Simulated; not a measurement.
# LuC2 (CaC2 type): other levels of theory at one geometry

An exercise on one series of results from a longer session: the logs are not shown, and one member is left open.

Program: an electronic-structure code. Level of theory: DFT at several levels, plane waves, PAW. These are calculated values, not measurements.

1 further run of the same task is left out (it didn't finish).

### The structure to begin with

Symmetry: I4/mmm, No. 139, tetragonal system. Conventional cell: a = 3.570 Å, b = 3.570 Å, c = 6.045 Å, α = 90.00°, β = 90.00°, γ = 90.00°. Lu (site symmetry 4/mmm) has 10 C at 2.37 to 2.61 Å as nearest neighbours. C (site symmetry 4mm) has 1 C at 1.31 Å as nearest neighbours.

Coordinates:

```cif
data_structure
_symmetry_space_group_name_H-M 'I4/mmm'
_symmetry_Int_Tables_number 139
_cell_length_a 3.5700
_cell_length_b 3.5700
_cell_length_c 6.0451
_cell_angle_alpha 90.000
_cell_angle_beta 90.000
_cell_angle_gamma 90.000
_cell_volume 77.04
loop_
_atom_site_label
_atom_site_type_symbol
_atom_site_symmetry_multiplicity
_atom_site_Wyckoff_symbol
_atom_site_fract_x
_atom_site_fract_y
_atom_site_fract_z
_atom_site_occupancy
Lu1 Lu 2 a 0.00000 0.00000 0.00000 1
C1 C 4 e 0.00000 0.00000 0.39196 1
```

This cell comes from an earlier session at PBE: 12.841 Å³/atom at 0.00 GPa, on a 14×14×14 mesh, no gap.

Levels to run: PBE+SOC; r²SCAN; PBEsol; LDA; HSE06. Hardware: 2 threads of Arm Neoverse V2, shared host.

Set-up of the first run:

The input, input.yaml:

```yaml
crystal:
  lattice:
    - [-1.7850063536, 1.7850063536, 3.0225444558]
    - [1.7850063536, -1.7850063536, 3.0225444558]
    - [1.7850063536, 1.7850063536, -3.0225444558]
  atoms:
    - { symbol: Lu, position: [0.0, 0.0, 0.0] }
    - { symbol: C, position: [0.3919561951, 0.3919561951, 0.0] }
    - { symbol: C, position: [0.6080438049, 0.6080438049, 0.0] }
basis:
  ecutwfc: 420
  ecutrho_ratio: 4
kpoints:
  mp_grid: { grid: [14, 14, 14] }
hamiltonian:
  xc: pbe
scf:
  occupations: { method: gaussian, width: 0.05 }
output:
  forces: true
  stress: true
  eigenvalues: true
  populations: true
  hubbard: { sites: [{ species: Lu, l: f }] }
  dos: { projected: true, de: 0.02 }
  write_density: true
  write_potential: true
  elf: true
  volumetric_format: npy
magnetization:
  noncollinear: true
  spin_orbit: true
```

The run is started by

```
$ dft run input.yaml --threads 2 --pin off --max-ram 2662MiB --backend cpu --events-out ev --progress --plain --runs-dir out
```

Among the steps run: PBE+SOC; r²SCAN; PBEsol; LDA; HSE06.

One of the session's tables, all rows but one given; the rest of the session is left out.

| level | pressure (GPa) |
| --- | --- |
| PBE | 0.0 |
| LDA | -9.4 |
| PBEsol | -4.9 |
| PBE+SOC | ? |
| r²SCAN | -2.1 |
| HSE06 | -1.2 |

Estimate the missing values for PBE+SOC.

**Answer.** pressure (GPa): -0.3. In the column «pressure (GPa)» it lies between HSE06 (-1.2) and PBE (0.0).

The pressure runs from -9.4 GPa (LDA) to 0.0 GPa (PBE); a negative pressure means that level wants a smaller cell, a positive one a larger cell. Total energies of different levels have different zeros and can't be compared.

To keep in mind: Warnings in the runs' records: stress scf threshold loose, stress exchange threshold loose, filled band counts differ across k points.

Wall-clock times with 3 atoms in the input: PBEsol single point, 8 s; LDA single point, 8.2 s; r2SCAN single point, 19 s; PBE single point, 37 s; PBE single point with spin-orbit coupling, 76 s; HSE06 single point, 1.7 min. They ran on 2 threads of Arm Neoverse V2. The times give a sense of scale, and aren't a controlled comparison. The machines were shared with other jobs. The program was a development build.
